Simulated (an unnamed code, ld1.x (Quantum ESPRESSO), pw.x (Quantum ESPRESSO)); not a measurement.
**Equation-of-state test of one PAW potential (Ra (Z = 88))**

ld1.x (Quantum ESPRESSO) 7.5 input, shortened:

```
&input
   title='Ra', zed=88., rel=1, dft='PBE', iswitch=3,
   config='[Rn] 6d0 7s2 7p0'
 /
 &inputp
   pseudotype=3, lpaw=.true., tm=.true., lloc=-2, rcloc=4.65,
   nlcc=.true., new_core_ps=.true.,
   which_augfun='PSQ', rmatch_augfun_nc=.true.
 /
6
6S  1  0   2.00   0.00  2.75  3.20  0.0
7S  2  0   2.00   0.00  2.75  3.20  0.0
6P  2  1   6.00   0.00  2.70  3.20  0.0
7P  3  1   0.00   0.00  2.70  3.20  0.0
6D  3  2   0.00   0.00  3.55  4.65  0.0
6D  3  2   0.00   0.40  3.55  4.65  0.0
 &test
   configts(1)='6s2 6p6 6d0 7s2 7p0'
 /
```

Atomic tests: cutoffs needed: 8 Ry and 15 Ry (the cutoffs (Ry, on a coarse ladder) from which the occupation-weighted sum of valence levels, in a spherical-Bessel basis at the reference potential, stays within 10 and 1 mRy of its value at 400 Ry); ghost test: no extra level below or beside the all-electron valence levels (s, p, d, f tested) (spherical-Bessel basis up to 400 Ry, 20 bohr box); configuration tests: test run stopped at test 1 of 7 (negative rho).

Crystal test: bcc Ra in pw.x 7.5, no spin, 9³ k-points, Fermi–Dirac smearing 0.01 Ry, cutoffs 40/320 Ry. The lattice is a test structure that the element need not adopt, and mesh and smearing are coarse.

pw.x input:

```
&control
  calculation='scf', prefix='x', pseudo_dir='./', outdir='./tmp', tstress=.true., disk_io='none'
/
&system
  ibrav=0, nat=1, ntyp=1, ecutwfc=40, ecutrho=320, nbnd=12,
  occupations='smearing', smearing='fd', degauss=0.01
/
&electrons
  conv_thr=1e-09, mixing_beta=0.4, electron_maxstep=70
/
ATOMIC_SPECIES
Ra 1.0 Ra.UPF
CELL_PARAMETERS angstrom
  -2.57420247 2.57420247 2.57420247
  2.57420247 -2.57420247 2.57420247
  2.57420247 2.57420247 -2.57420247
ATOMIC_POSITIONS crystal
Ra 0.0000 0.0000 0.0000
K_POINTS automatic
9 9 9 0 0 0
```

```bash
pw.x < Ra.scf.in > Ra.scf.out
```

Question: How does the run end?

Answer: It converges; the pressure is 1.48 GPa against 0.34 GPa from all-electron LAPW. The largest radius (4.65 bohr) exceeds half the bond length (4.21 bohr), so the spheres overlap, which is one possible source of error among others. This is a poor potential for the solid. Atomic configuration tests: test run stopped at test 1 of 7 (negative rho). The log shows:

```
     unit-cell volume          =     460.4524 (a.u.)^3
     number of electrons       =        10.00
     number of Kohn-Sham states=           12
     kinetic-energy cutoff     =      40.0000  Ry
     charge density cutoff     =     320.0000  Ry
     scf convergence threshold =      1.0E-09
     Exchange-correlation= SLA  PW   PBX  PBC
     number of k points=    35  Fermi-Dirac smearing, width (Ry)=  0.0100
     iteration #  1     ecut=    40.00 Ry     beta= 0.40
     total energy              =    -910.88793399 Ry
     estimated scf accuracy    <       1.02626897 Ry
     iteration #  2     ecut=    40.00 Ry     beta= 0.40
     total energy              =    -910.90577484 Ry
     estimated scf accuracy    <       0.14751792 Ry
     iteration #  3     ecut=    40.00 Ry     beta= 0.40
     total energy              =    -910.91382555 Ry
     estimated scf accuracy    <       0.00048265 Ry
     iteration #  4     ecut=    40.00 Ry     beta= 0.40
     total energy              =    -910.91812450 Ry
     estimated scf accuracy    <       0.03154461 Ry
     [... 13 iterations left out ...]
     iteration # 18     ecut=    40.00 Ry     beta= 0.40
     total energy              =    -910.92555545 Ry
     estimated scf accuracy    <       0.00000057 Ry
     iteration # 19     ecut=    40.00 Ry     beta= 0.40
     total energy              =    -910.92555554 Ry
     estimated scf accuracy    <       0.00000004 Ry
     iteration # 20     ecut=    40.00 Ry     beta= 0.40
     total energy              =    -910.92555558 Ry
     estimated scf accuracy    <       0.00000006 Ry
     iteration # 21     ecut=    40.00 Ry     beta= 0.40
     the Fermi energy is     5.6517 ev
!    total energy              =    -910.92555559 Ry
     estimated scf accuracy    <          5.1E-10 Ry
     smearing contrib. (-TS)   =      -0.00724172 Ry
     convergence has been achieved in  21 iterations
          total   stress  (Ry/bohr**3)                   (kbar)     P=       14.76
     Message from routine punch:
     Nothing written, as per user request (disk_io='none')
```

One of the runs behind this took 1.2 s (wall time) on one thread of Arm Neoverse V2. The machine was shared, so the time is rough.
